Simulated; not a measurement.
**ZnGeP2: a short molecular-dynamics run**

Aim: set ZnGeP2 (a defect cell, 8 atoms, not relaxed) in motion for 60 steps of 1 fs under a Langevin thermostat at 1200 K, and see how temperature, energy and positions respond.

All numbers below are computed with an electronic-structure code (DFT PBE, plane waves, PAW, scalar-relativistic, no spin polarisation).

## (1) Starting point

The cell holds 8 atoms (Ge2P4Zn2): a = 5.469 Å, b = 5.527 Å, c = 6.626 Å, α = 65.59°, β = 65.95°, γ = 90.13°.

As a file:

```xyz
8
Lattice="-0.0062 5.4688 0.0142 5.5270 -0.0062 0.0096 2.7509 2.7173 -5.3804" Properties=species:S:1:pos:R:3 pbc="T T T"
P     5.5245    5.4793   -5.3406
Ge    5.5201    2.7442   -2.6690
Zn    2.7498    2.7047   -5.3406
Zn    2.7502    5.4684   -2.6797
P     4.2092    4.0672   -4.0511
Ge    1.3611    4.0098   -1.3415
P     6.8136    6.8046   -4.0120
P     4.1433    1.4564   -1.3473
```

## (2) Molecular dynamics

input.yaml reads:

```yaml
crystal:
  lattice:
    - [-0.006184, 5.46882, 0.014221]
    - [5.526953, -0.006184, 0.009618]
    - [2.750907, 2.717306, -5.380378]
  atoms:
    - { symbol: P, position: [0.508175, 0.50496, 0.994844] }
    - { symbol: Ge, position: [0.255154, 0.75114, 0.498071] }
    - { symbol: Zn, position: [0.001361, 0.00347, 0.992625] }
    - { symbol: Zn, position: [0.751536, 0.24933, 0.500481] }
    - { symbol: P, position: [0.369203, 0.386413, 0.754597] }
    - { symbol: Ge, position: [0.608553, 0.121941, 0.25115] }
    - { symbol: P, position: [0.872809, 0.860723, 0.749516] }
    - { symbol: P, position: [0.141842, 0.624427, 0.251908] }
kpoints:
  mp_grid: { grid: [3, 3, 3] }
magnetization:
  spin_polarized: false
scf:
  occupations: { method: gaussian, width: 0.1 }
hamiltonian:
  pseudopotentials: { kind: paw }
  xc: pbe
basis:
  ecutwfc: 420
md:
  timestep: 1.0
  n_steps: 60
  ensemble: nvt_langevin
  temperature: 1200.0
  initial_velocities: maxwell_boltzmann
  seed: 693513
```

On the command line:

```bash
$ dft run input.yaml --threads 2 --pin off --max-ram 2560MiB --backend cpu --events-out ev --progress --plain --runs-dir out
```

The program printed:

```text
Warning: md: disabling space-group detection — thermal motion breaks the input geometry's symmetry, so no spatial operation reduces the k-mesh or symmetrises the density; time reversal is kept, so that k and −k are solved as one point where they differ and the mesh holds both, and exact exchange and, on two spinor components, a DFT+U term hold to it where the run has them: on two components no moment then forms, and a state that bears one, which a typed moment (crystal.atoms[].spin; refused beside efield: under a hybrid functional) reaches, can lie lower, under hf by electronvolts; crystal.symmetry.detect: false (a key that needs symmetry detection or time reversal refuses this as the deck is read) with time_reversal: false beside it drops time reversal too
Warning: RAYON_NUM_THREADS=2 ignored (pool sized by the plan → 2); use --threads N
Engine: dft, aarch64-unknown-linux-gnu
Pseudopotentials: kind: paw
Pseudopotential: P, paw, valence charge 5, recommended cutoff 420 eV (normal), P.paw
Pseudopotential: Ge, paw, valence charge 14, recommended cutoff 420 eV (normal), Ge.paw
Pseudopotential: Zn, paw, valence charge 12, recommended cutoff 420 eV (normal), Zn.paw
Functional definition: PBE
  parameter kappa = 0.804
  parameter beta = 0.06672455060314922
  exchange = pbe_x(kappa = kappa, mu = beta*pi^2/3)
  correlation = pbe_c(beta = beta)
Crystal: 8 atoms, lattice volume = 162.985 Å³
Basis set: ecut = 420 eV, 3155 PW (Γ), exchange–correlation on 80×80×90 points (8 copies of the dense FFT grid, shifted against one another)
Bands: 44, of which v1, the nominal top of the filled ones, is band 36 counted from 1 (35 counted from 0)
Symmetry: 1 space group operations
k-points: 14 of 27 (time reversal used)
Non-local potential: P, projectors of the file, l = 0: 2, l = 1: 2, l = 2: 2
Non-local potential: Ge, projectors of the file, l = 0: 2, l = 1: 2, l = 2: 3, l = 3: 1
Non-local potential: Zn, projectors of the file, l = 0: 2, l = 1: 2, l = 2: 3, l = 3: 1
PAW form: soft (Blöchl's): semilocal exchange-correlation on the pseudo side does not see the compensation charge
PAW one-centre angular grid: P, 110 points (default); XC on 64 Gauss nodes
PAW one-centre angular grid: Ge, 590 points (default); XC on 64 Gauss nodes
PAW one-centre angular grid: Zn, 590 points (default); XC on 64 Gauss nodes
Initial density: superposition of atomic densities (neutral atoms: chi_scale 0, normalization atom), corrected by the library's trained network
Initial wavefunctions: pseudopotential atomic-orbital guess
Functional: x = pbe(κ = 0.804, μ = 0.2195149727645171), c = pbe(β = 0.06672455060314922)
SCF iter   1: F=—  HF=-18251.039593 eV  |F-HF|=—  |Δ(HF+E_count)|=         —  Δρ=2.06e-3  dr2=1.13e-2  ethr=1.77e-3  ⟨swp⟩=8.2  Hψ=2893  notcnv=0
preconditioner: auto → Resta (q_TF=auto, 2.381 Å⁻¹)  ε∞=6.5  [insulator: Δε(μ)=0.390 eV  Ē_g=8.968 eV  σ=0.100 eV  W_gap=0.99  n_scr=36 (ndim 8)  ℏωp=21.0 eV  f_vac=0.004  D(μ)=0.02/eV (n_scr^D=0)  ε∞_Penn≈6.5]
SCF iter   2: F=—  HF=-18251.035012 eV  |F-HF|=—  |Δ(HF+E_count)|=   4.58e-3  Δρ=1.10e-3  dr2=2.61e-3  ethr=1.57e-5  ⟨swp⟩=2.9  Hψ=1205  notcnv=0
SCF iter   3: F=—  HF=-18251.034845 eV  |F-HF|=—  |Δ(HF+E_count)|=   1.67e-4  Δρ=5.22e-4  dr2=4.68e-4  ethr=3.62e-6  ⟨swp⟩=2.0  Hψ=1011  notcnv=0
SCF iter   4: F=—  HF=-18251.034675 eV  |F-HF|=—  |Δ(HF+E_count)|=   1.71e-4  Δρ=1.95e-4  dr2=6.74e-5  ethr=6.49e-7  ⟨swp⟩=2.0  Hψ=1011  notcnv=0
SCF iter   5: F=—  HF=-18251.034679 eV  |F-HF|=—  |Δ(HF+E_count)|=   4.73e-6  Δρ=1.43e-4  dr2=2.47e-5  ethr=9.36e-8  ⟨swp⟩=2.0  Hψ=1012  notcnv=0
SCF iter   6: F=—  HF=-18251.034678 eV  |F-HF|=—  |Δ(HF+E_count)|=   9.15e-7  Δρ=5.17e-5  dr2=4.90e-6  ethr=3.43e-8  ⟨swp⟩=2.0  Hψ=883  notcnv=0
SCF iter   7: F=—  HF=-18251.034690 eV  |F-HF|=—  |Δ(HF+E_count)|=   1.16e-5  Δρ=1.50e-5  dr2=4.73e-7  ethr=6.81e-9  ⟨swp⟩=2.0  Hψ=875  notcnv=0
SCF iter   8: F=—  HF=-18251.034690 eV  |F-HF|=—  |Δ(HF+E_count)|=   4.18e-7  Δρ=6.37e-6  dr2=7.28e-8  ethr=6.57e-10  ⟨swp⟩=2.0  Hψ=1081  notcnv=0
SCF iter   9: F=—  HF=-18251.034690 eV  |F-HF|=—  |Δ(HF+E_count)|=   2.52e-8  Δρ=2.68e-6  dr2=1.22e-8  ethr=1.01e-10  ⟨swp⟩=2.0  Hψ=1081  notcnv=0
SCF iter  10: F=-18251.034690 eV  HF=-18251.034690 eV  |F-HF|=5.28e-9  |Δ(HF+E_count)|=   5.25e-9  Δρ=1.97e-6  dr2=4.63e-9  ethr=1.11e-11  ⟨swp⟩=5.0  Hψ=2481  notcnv=0
SCF 1 converged in 10 iterations: F = -18251.034690 eV  dr2 = 4.63e-9
md step     0: t =     0.00 fs  T =  1050.0 K  F+E_penalty+E_count = -18251.03469041 eV  E_kin = 1.085784 eV  (10 SCF iters)
Initial density: handed on by an earlier stage of this run
Initial wavefunctions: those handed on with the density
iter 1 solved again at ethr=7.38e-7 eV; its pass at ethr=3.10e-3 eV (dr2=5.31e-4 eV) is discarded
SCF iter   1: F=—  HF=-18251.010152 eV  |F-HF|=—  |Δ(HF+E_count)|=         —  Δρ=6.88e-4  dr2=5.52e-4  ethr=7.38e-7  ⟨swp⟩=2.8  Hψ=3281  notcnv=0
preconditioner: auto → Resta (q_TF=auto, 2.381 Å⁻¹)  ε∞=6.5  [insulator: Δε(μ)=0.352 eV  Ē_g=8.972 eV  σ=0.100 eV  W_gap=0.99  n_scr=36 (ndim 8)  ℏωp=21.0 eV  f_vac=0.004  D(μ)=0.04/eV (n_scr^D=0)  ε∞_Penn≈6.5]
SCF iter   2: F=—  HF=-18251.010093 eV  |F-HF|=—  |Δ(HF+E_count)|=   5.95e-5  Δρ=3.81e-4  dr2=1.63e-4  ethr=7.38e-7  ⟨swp⟩=1.0  Hψ=616  notcnv=0
SCF iter   3: F=—  HF=-18251.010090 eV  |F-HF|=—  |Δ(HF+E_count)|=   3.13e-6  Δρ=8.82e-5  dr2=1.07e-5  ethr=2.27e-7  ⟨swp⟩=2.1  Hψ=941  notcnv=0
SCF iter   4: F=—  HF=-18251.010070 eV  |F-HF|=—  |Δ(HF+E_count)|=   1.96e-5  Δρ=5.18e-5  dr2=3.40e-6  ethr=1.48e-8  ⟨swp⟩=2.0  Hψ=921  notcnv=0
SCF iter   5: F=—  HF=-18251.010082 eV  |F-HF|=—  |Δ(HF+E_count)|=   1.16e-5  Δρ=1.52e-5  dr2=4.98e-7  ethr=4.73e-9  ⟨swp⟩=2.0  Hψ=910  notcnv=0
SCF iter   6: F=—  HF=-18251.010082 eV  |F-HF|=—  |Δ(HF+E_count)|=   6.15e-8  Δρ=6.22e-6  dr2=1.00e-7  ethr=6.92e-10  ⟨swp⟩=2.0  Hψ=1056  notcnv=0
SCF iter   7: F=—  HF=-18251.010082 eV  |F-HF|=—  |Δ(HF+E_count)|=   2.57e-8  Δρ=2.68e-6  dr2=1.76e-8  ethr=1.39e-10  ⟨swp⟩=2.0  Hψ=1064  notcnv=0
SCF iter   8: F=-18251.010082 eV  HF=-18251.010082 eV  |F-HF|=4.79e-9  |Δ(HF+E_count)|=   9.34e-9  Δρ=1.73e-6  dr2=4.57e-9  ethr=1.11e-11  ⟨swp⟩=5.0  Hψ=2396  notcnv=0
SCF 2 converged in 8 iterations: F = -18251.010082 eV  dr2 = 4.57e-9
md step     1: t =     1.00 fs  T =  1066.9 K  F+E_penalty+E_count = -18251.01008166 eV  E_kin = 1.103285 eV  (8 SCF iters)
iter 1 solved again at ethr=7.02e-7 eV; its pass at ethr=3.10e-3 eV (dr2=5.05e-4 eV) is discarded
SCF iter   1: F=—  HF=-18250.981802 eV  |F-HF|=—  |Δ(HF+E_count)|=         —  Δρ=6.87e-4  dr2=5.27e-4  ethr=7.02e-7  ⟨swp⟩=2.9  Hψ=3276  notcnv=0
preconditioner: auto → Resta (q_TF=auto, 2.381 Å⁻¹)  ε∞=6.5  [insulator: Δε(μ)=0.345 eV  Ē_g=8.969 eV  σ=0.100 eV  W_gap=0.99  n_scr=36 (ndim 8)  ℏωp=21.0 eV  f_vac=0.004  D(μ)=0.04/eV (n_scr^D=0)  ε∞_Penn≈6.5]
SCF iter   2: F=—  HF=-18250.981746 eV  |F-HF|=—  |Δ(HF+E_count)|=   5.52e-5  Δρ=3.81e-4  dr2=1.60e-4  ethr=7.02e-7  ⟨swp⟩=1.0  Hψ=616  notcnv=0
SCF iter   3: F=—  HF=-18250.981746 eV  |F-HF|=—  |Δ(HF+E_count)|=   6.12e-7  Δρ=8.86e-5  dr2=1.09e-5  ethr=2.22e-7  ⟨swp⟩=2.1  Hψ=947  notcnv=0
SCF iter   4: F=—  HF=-18250.981732 eV  |F-HF|=—  |Δ(HF+E_count)|=   1.43e-5  Δρ=5.01e-5  dr2=3.31e-6  ethr=1.51e-8  ⟨swp⟩=2.0  Hψ=921  notcnv=0
SCF iter   5: F=—  HF=-18250.981742 eV  |F-HF|=—  |Δ(HF+E_count)|=   1.05e-5  Δρ=1.32e-5  dr2=3.99e-7  ethr=4.60e-9  ⟨swp⟩=2.0  Hψ=915  notcnv=0
SCF iter   6: F=—  HF=-18250.981742 eV  |F-HF|=—  |Δ(HF+E_count)|=   7.24e-8  Δρ=6.14e-6  dr2=9.51e-8  ethr=5.54e-10  ⟨swp⟩=2.0  Hψ=1057  notcnv=0
SCF iter   7: F=—  HF=-18250.981742 eV  |F-HF|=—  |Δ(HF+E_count)|=   2.32e-8  Δρ=2.69e-6  dr2=1.66e-8  ethr=1.32e-10  ⟨swp⟩=2.0  Hψ=1066  notcnv=0
SCF iter   8: F=-18250.981742 eV  HF=-18250.981742 eV  |F-HF|=4.00e-9  |Δ(HF+E_count)|=   8.68e-9  Δρ=1.61e-6  dr2=3.92e-9  ethr=1.11e-11  ⟨swp⟩=5.0  Hψ=2410  notcnv=0
SCF 3 converged in 8 iterations: F = -18250.981742 eV  dr2 = 3.92e-9
md step     2: t =     2.00 fs  T =  1089.0 K  F+E_penalty+E_count = -18250.98174224 eV  E_kin = 1.126104 eV  (8 SCF iters)
[... from here on, the SCF cycles and remarks between the steps are left out ...]
md step     3: t =     3.00 fs  T =  1032.9 K  F+E_penalty+E_count = -18250.95151024 eV  E_kin = 1.068097 eV  (8 SCF iters)
md step     4: t =     4.00 fs  T =  1040.6 K  F+E_penalty+E_count = -18250.91965137 eV  E_kin = 1.076013 eV  (7 SCF iters)
md step     5: t =     5.00 fs  T =  1005.0 K  F+E_penalty+E_count = -18250.88636532 eV  E_kin = 1.039241 eV  (5 SCF iters)
md step     6: t =     6.00 fs  T =   926.4 K  F+E_penalty+E_count = -18250.85083849 eV  E_kin = 0.957920 eV  (4 SCF iters)
md step     7: t =     7.00 fs  T =   838.3 K  F+E_penalty+E_count = -18250.81176458 eV  E_kin = 0.866835 eV  (4 SCF iters)
md step     8: t =     8.00 fs  T =   794.2 K  F+E_penalty+E_count = -18250.77017674 eV  E_kin = 0.821309 eV  (5 SCF iters)
```

(Part 1 of 2 ends here.)

The run behind this (8 atoms in its input) took 6.5 min on 2 threads of Arm Neoverse N1, with a peak memory of 0.51 GiB. The host was shared, so the time is rough. The program was a development build.
